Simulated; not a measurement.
**HgPd, settings compared**

Run with:

```bash
dft run input.yaml --threads 1 --pin off --max-ram 2560MiB --backend cpu --events-out ev --progress --plain --runs-dir out
```

Input:

```yaml
crystal:
  lattice:
    - [4.651399, 0.0, 0.0]
    - [0.0, 4.651399, 0.0]
    - [0.0, 0.0, 3.795995]
  atoms:
    - { symbol: Hg, position: [0.0, 0.5, 0.5] }
    - { symbol: Hg, position: [0.5, 0.0, 0.5] }
    - { symbol: Pd, position: [0.0, 0.0, 0.0] }
    - { symbol: Pd, position: [0.5, 0.5, 0.0] }
  symmetry: { tolerance: 0.0003 }
kpoints:
  mp_grid: { grid: [4, 4, 5], shift: [0, 0, 0] }
magnetization:
  spin_polarized: false
scf:
  occupations: { method: fermi_dirac }
hamiltonian:
  pseudopotentials: { kind: paw }
  xc: pbe
basis:
  ecutwfc: 420
output:
  forces: true
  stress: true
  eigenvalues: true
```

Origin of the cell: a known structure type with other elements, at an estimated volume, so it need not be a known compound.

The smearing width isn't typed, so it takes its default of 0.1 eV.

Output of this run (shortened):

```
SCF iter   1: F=—  HF=-41573.010420 eV  Δρ=3.01e-3  dr2=3.39e-3  defer=13
SCF iter   2: F=—  HF=-41573.011838 eV  Δρ=1.56e-3  dr2=9.83e-4  defer=14
SCF iter   3: F=—  HF=-41573.011826 eV  Δρ=1.75e-4  dr2=2.35e-5  defer=14
SCF iter   4: F=—  HF=-41573.011823 eV  Δρ=5.93e-5  dr2=3.07e-6  defer=14
SCF iter   5: F=—  HF=-41573.011823 eV  Δρ=1.54e-5  dr2=2.03e-7  defer=14
SCF iter   6: F=-41573.011823 eV  HF=-41573.011823 eV  Δρ=4.36e-6  dr2=1.46e-8
SCF 1 converged in 6 iterations: F = -41573.011823 eV  dr2 = 1.46e-8
SCF converged after 6 iterations
Free energy (F): -41573.011823 eV
Harris-Foulkes:  -41573.011823 eV  (|F-HF|=2.76e-9)
Internal energy: -41572.974823 eV  (E = F + TS)
E sigma→0 (E₀):  -41572.993323 eV
Entropy (-TS):   -0.036999 eV (-9.250 meV/atom)
Fermi energy:    15.161355 eV
--- Per-component energies (eV) ---
  E_band       = -1174.296125
  E_kinetic    = 2228.942362
  E_local      = -8974.880877  (includes V_loc(G=0)·N_el)
  E_nonlocal   = 582.508659
  E_hartree    = 3737.078417
  E_xc         = -774.260046
  E_vxc        = -942.481044  (∫ρ·V_xc dr)
  E_paw        = -27390.522911  (= ΣΔE_a)
  E_vpaw       = -1542.543527  (= ΣTr[D̂ρ^β])
  E_aug_tail   = 0.002249  (compensation charges beyond the density's cutoff)
  E_ewald      = -10981.842677
  E_smearing   = -0.036999  (= −TS)
  Σ components = -41573.011823   (vs F -41573.011823, Δ=0.00e0)
--- Forces (eV/Å), atoms counted from 1 ---
  atom   1  Hg     0.000000     0.000000     0.000000
  atom   2  Hg    -0.000000     0.000000     0.000000
  atom   3  Pd     0.000000    -0.000000     0.000000
  atom   4  Pd    -0.000000    -0.000000     0.000000
  max |Σ_I F_I| component: 0.0 eV/Å
--- Stress (GPa, compression-positive) ---
      -10.757161       0.000000       0.000000
       -0.000000     -10.757161       0.000000
        0.000000       0.000000      -9.274453
  P = ⅓ Tr σ = -10.2629 GPa (-102.629 kbar)
```

The same input was run again with these changes:

1. `kpoints.mp_grid.grid` [4, 4, 5] → [3, 3, 3]
2. `scf.algorithm` default → density_mixing; `scf.occupations.method` fermi_dirac → tetrahedron_uncorrected
3. `hamiltonian.xc` pbe → rpbe
4. `crystal.lattice` scaled; `scf.max_iter` default → 100

```json
{"run": "base", "end": "converged", "SCF iterations": "6", "P (GPa)": "-10.26", "max force component (eV/Å)": "0.000", "moment (μB)": "–", "ΔE(σ→0) (meV/atom)": "0"}
{"run": "1", "end": "converged", "SCF iterations": "7", "P (GPa)": "-8.55", "max force component (eV/Å)": "0.000", "moment (μB)": "–", "ΔE(σ→0) (meV/atom)": "67.25"}
{"run": "2", "end": "converged", "SCF iterations": "6", "P (GPa)": "-10.16", "max force component (eV/Å)": "0.000", "moment (μB)": "–", "ΔE(σ→0) (meV/atom)": "16.19"}
{"run": "3", "end": "converged", "SCF iterations": "6", "P (GPa)": "-7.04", "max force component (eV/Å)": "0.000", "moment (μB)": "–", "ΔE(σ→0) (meV/atom)": "–"}
{"run": "4", "end": "converged", "SCF iterations": "6", "P (GPa)": "278.23", "max force component (eV/Å)": "0.000", "moment (μB)": "–", "ΔE(σ→0) (meV/atom)": "–"}
```

Energies are compared only where functional, datasets, charge and starting cell are the same.

Not properties of the system: run 1 (too coarse or loose: `kpoints.mp_grid.grid` = [3, 3, 3]), run 4 (a lattice far too small).

Caveats of the base run: no spin-orbit coupling, though heavy elements are present; the k mesh is coarse if the cell is a metal.

Run 3: forces of this functional can be a tenth off on datasets made under PBE.

Time of the base run: 2.5 s on 1 thread of Arm Neoverse V2, with other jobs on the host, peak memory 0.35 GiB, from the program's own first density.
